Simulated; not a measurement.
**LuSe (rocksalt): a single-point run**

Wanted: a converged single-point run for LuSe (rocksalt), and a check of what comes out. The structure is shown as the input types it.

Method: DFT r2SCAN, scalar-relativistic, plane waves, PAW.

1 further run of the same task is left out (set aside as unsound or not needed).

### Step 1. The structure to begin with

The structure is cubic, space group Fm-3m (No. 225). Conventional cell: a = 5.606 Å, b = 5.606 Å, c = 5.606 Å, α = 90.00°, β = 90.00°, γ = 90.00°. Lu (site symmetry m-3m) has 6 Se at 2.80 Å as nearest neighbours. Around Se (site symmetry m-3m) lie 6 Lu at 2.80 Å.

As a file:

```
CELL_PARAMETERS angstrom
0.00000 2.80301 2.80301
2.80301 0.00000 2.80301
2.80301 2.80301 0.00000
ATOMIC_POSITIONS crystal
Lu 0.50000 0.50000 0.50000
Se 0.00000 0.00000 0.00000
```

### Step 2. The calculation

Contents of input.yaml:

```yaml
crystal:
  lattice:
    - [0.0, 2.8030145739, 2.8030145739]
    - [2.8030145739, 0.0, 2.8030145739]
    - [2.8030145739, 2.8030145739, 0.0]
  atoms:
    - { symbol: Lu, position: [0.5, 0.5, 0.5] }
    - { symbol: Se, position: [0.0, 0.0, 0.0] }
basis:
  ecutwfc: 500
  ecutrho_ratio: 4
kpoints:
  mp_grid: { grid: [10, 10, 10] }
hamiltonian:
  xc: r2scan
scf:
  occupations: { method: gaussian, width: 0.05 }
  max_iter: 60
output:
  forces: true
  stress: true
magnetization:
  spin_polarized: true
  initial_magnetization: 7
```

On the command line:

```bash
$ dft run input.yaml --threads 2 --pin off --max-ram 3072MiB --backend cpu --events-out ev --progress --plain --runs-dir out
```

What happens when this is run?

This run ends as converged, with warnings (given moment on shells, seeded moment not kept, stability check not made). Its log warns: «where an SCF of this run starts from atoms to list the orders of its open shells, Lu (site 0, from 0) starts with 0.04 μB on its 4f shell and 1.04 μB on its 5d shell ...»

Look at the input: magnetization.spin_polarized is true; magnetization.initial_magnetization is 7. What could go wrong: unrealistic starting moment. The run ends with a total moment of 0.00 μB. It still converged here, which does not make the setting sound.

The test: delete magnetization.spin_polarized and magnetization.initial_magnetization (the default then holds).

Run times: of two timed runs behind this (inputs of 2 atoms), the shorter took 3.7 s of wall time and the longer 13 s, on 2 threads of AMD EPYC 7R43 (Zen 3). For example: r2SCAN single point, 3.7 s. The hosts were shared, so the times are rough. The program was a development build.
